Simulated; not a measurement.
**Is this SiRu structure a true minimum?**

It comes from a database structure that was distorted and then relaxed.

Computed with DFT PBE, scalar-relativistic, plane waves, PAW. Plane waves to 420 eV, a k mesh through Γ of 18×18×18 on the computed 2-atom cell and Gaussian smearing (0.10 eV); no spin polarisation.

The cell below (2 atoms, space group Pm-3m (No. 221)) is relaxed within its symmetry.

```cif
data_structure
_symmetry_space_group_name_H-M 'P 1'
_symmetry_Int_Tables_number 1
_cell_length_a 2.9365
_cell_length_b 2.9365
_cell_length_c 2.9365
_cell_angle_alpha 90.000
_cell_angle_beta 90.000
_cell_angle_gamma 90.000
_cell_volume 25.32
loop_
_atom_site_label
_atom_site_type_symbol
_atom_site_fract_x
_atom_site_fract_y
_atom_site_fract_z
_atom_site_occupancy
Si1 Si 0.50000 0.50000 0.50000 1
Ru1 Ru 0.00000 0.00000 0.00000 1
```

For the test a repeat of it with 8 atoms (edges 2.94, 5.87, 5.87 Å) was strained at random (σ = 1.5 % a component), the atoms were moved at random (σ = 0.15 Å), and all was relaxed again on a coarse 8×4×4 mesh (in the run’s order of axes) with 0.20 eV smearing, with no symmetry imposed.

Question: What happens?

Answer: It returns, within 1 meV/atom of the unmoved cell on that mesh and with the same symmetry when read at 0.1 Å. No instability shows in this cell; modes of other wave vectors, which need another repeat, aren't tested.

Wall time of the runs, where recorded: PBE single point (8 atoms), 3.3 s; PBE cell relaxation (2 runs, 2 to 8 atoms), 7.2 to 62 s each. They ran on one thread of AMD EPYC 9R45 (Zen 5). Launch command: `dft run input.yaml --threads 1 --pin off --max-ram 2560MiB --backend cpu --events-out ev --progress --plain --runs-dir out`. This isn't a like-for-like benchmark. The hosts were shared, so the times are rough. The program was a development build.
